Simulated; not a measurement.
In₃Sb₂As polymorphs, one row open

Method: DFT PBE, scalar-relativistic, plane waves, PAW. All cells share a 420 eV cutoff and Γ-centred k meshes spaced about 0.3 Å⁻¹ or finer (0.25 for metals, 2π included). No spin polarisation.

Temperature and zero-point effects are left out. Rows are sorted by volume; energies count from the lowest form computed. Coordination counts In or Sb atoms around As (for each partner element, those within 1.25 times its shortest distance or 1.15 times the sum of covalent radii, where it is the nearest in units of that sum or under 1.3; a plus sign parts groups by distance over the sum of covalent radii).

```csv
row,form,source,atoms,coordination,V (Å³/atom),gap on mesh (eV),ΔE (meV/atom)
1,P6/mmm,invented,6,As 8,26.8,0,65
2,Cmm2,invented,6,As 2,28.7,0,?
3,P3m1,invented,6,As 6+1,28.9,0,73
4,P1,invented,6,As 5,31.0,0,55
5,Amm2,invented,6,As 6,31.1,0,159
6,P1,invented,6,As 4,34.8,0.17,0
```

The cell of row 2:

Space group Cmm2 (No. 35). a = 6.438 Å, b = 6.443 Å, c = 8.302 Å, α = 90.00°, β = 90.00°, γ = 90.00°
```tsv
atom	site	symmetry	x	y	z
In	4e	m..	0.5000	0.2773	0.4971
In	2a	mm2	0.0000	0.0000	0.8557
Sb	4c	..2	0.2500	0.2500	0.1782
As	2b	mm2	0.5000	0.0000	0.7364
```

Question: Estimate the missing energy, and say where the row ranks.

Answer: 118 meV/atom, which puts it above row 3 and below row 5. Counting In or Sb atoms around As, row 2 has As 2 and the lowest form (row 6) has As 4.

An observed structure of this formula, if there is one, may be missing.

These runs have no spin–orbit coupling, which can matter for Sb. Kohn–Sham gaps at this level usually fall short of measured ones. The missing spin–orbit coupling can work the other way here. Cells relaxed within their symmetry can be saddle points. Some candidate types were left out of the draw beforehand, so a known form may be missing.

The four-coordinate form is lowest in energy, has the largest volume and is the only one with a gap on the mesh. With as many In as pnictogen atoms, the composition is isovalent with InAs and InSb, so a tetrahedral network can fill its bonding states and leave the antibonding ones empty. Closer packing gives up these directed bonds, but the cost does not follow the As coordination number: row 1, with As 8, lies below both row 3 and row 5.

Row 2 shows why a count around As alone is a poor guide. Its cell contains a nearly square Sb net with stretched Sb–Sb contacts, as well as short In–In pairs. These homonuclear contacts replace some of the polar In–pnictogen bonding, which probably accounts for much of its estimated energy penalty. Its As 2 label also overstates how open the site is, since four more In atoms lie just beyond the cutoff. The ranking at zero pressure does not settle which form would be favoured under compression, where the small volume of row 1 becomes an advantage.

Timing: 12 of the runs behind this (inputs of 6 atoms; 2 unconverged or failed) lasted 26 s to 14 min of wall time each (median 3.5 min), on 1 to 4 threads of Arm Neoverse V1. Launch command of the longest: `dft run input.yaml --threads 1 --pin off --max-ram 2560MiB --backend cpu --events-out ev --progress --plain --runs-dir out`. The hosts were shared, so the times are rough. The program was a development build.
